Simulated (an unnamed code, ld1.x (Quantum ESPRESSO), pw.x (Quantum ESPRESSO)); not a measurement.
## From atom to crystal: TM potential for P (Z = 15)

* Element: P
* Generator: ld1.x (Quantum ESPRESSO) 7.5
* Type: norm-conserving Troullier–Martins (Kleinman–Bylander form)
* Functional: PBE
* Relativity: scalar-relativistic
* Frozen core: [Ne]
* Valence charge: 5
* Reference configuration: 3s2 3p3
* Partial waves: 3s (bound): rc 1.60 bohr; 3p (bound): rc 1.50 bohr; 3d channel at 0.35 Ry: rc 1.70 bohr
* Local potential: all-electron potential smoothed inside 1.60 bohr (lloc = -1)
* Core correction: none

Crystal test: diamond P in pw.x 7.5, no spin, 8³ k-points, Fermi–Dirac smearing 0.01 Ry, cutoffs 60/240 Ry. The reference is all-electron LAPW (unnamed code) with the same functional, mesh and smearing; V0 and B0 come from Birch–Murnaghan fits to the pressures at five volumes. Errors are pseudo minus all-electron; Δ is the rms difference of the E(V) curves that follow from these fits, minima aligned, over ±6 % about the mean V0. Mesh and smearing are coarse, so the numbers serve the comparison and aren't converged zero-temperature values; the lattice is a test structure that the element need not adopt.

All-electron: a0 = 5.504 Å (V0 = 20.84 Å³/atom), B0 = 41.6 GPa.

Problem. How far does the potential miss the all-electron equation of state?

Solution. mean pressure error (GPa): -0.22; a0 (Å): 5.494; a0 error (%): -0.18; B0 error (%): +1.6; Δ (meV/atom): 1.0.

```json
{"V (Å³/atom)": "19.902", "P all-electron (GPa)": "1.99", "P pseudo (GPa)": "1.79"}
{"V (Å³/atom)": "20.425", "P all-electron (GPa)": "0.85", "P pseudo (GPa)": "0.63"}
{"V (Å³/atom)": "20.949", "P all-electron (GPa)": "-0.21", "P pseudo (GPa)": "-0.44"}
{"V (Å³/atom)": "21.473", "P all-electron (GPa)": "-1.21", "P pseudo (GPa)": "-1.44"}
{"V (Å³/atom)": "21.996", "P all-electron (GPa)": "-2.14", "P pseudo (GPa)": "-2.37"}
```

Problem. At the middle volume, how do free energy and pressure move when the wave cutoff is lowered (ecutrho kept at four times it)?

Solution.

```json
{"cutoff (Ry)": "27", "shift of F (meV/atom)": "+120.9", "shift of P (GPa)": "-0.27"}
{"cutoff (Ry)": "36", "shift of F (meV/atom)": "+61.8", "shift of P (GPa)": "-1.28"}
{"cutoff (Ry)": "48", "shift of F (meV/atom)": "+6.8", "shift of P (GPa)": "-0.44"}
```

The run at the middle volume (29 k-points, 7 iterations) took about 8.6 s on one core of a shared host (Neoverse-V2, 96 threads, 742 GiB, load 56).
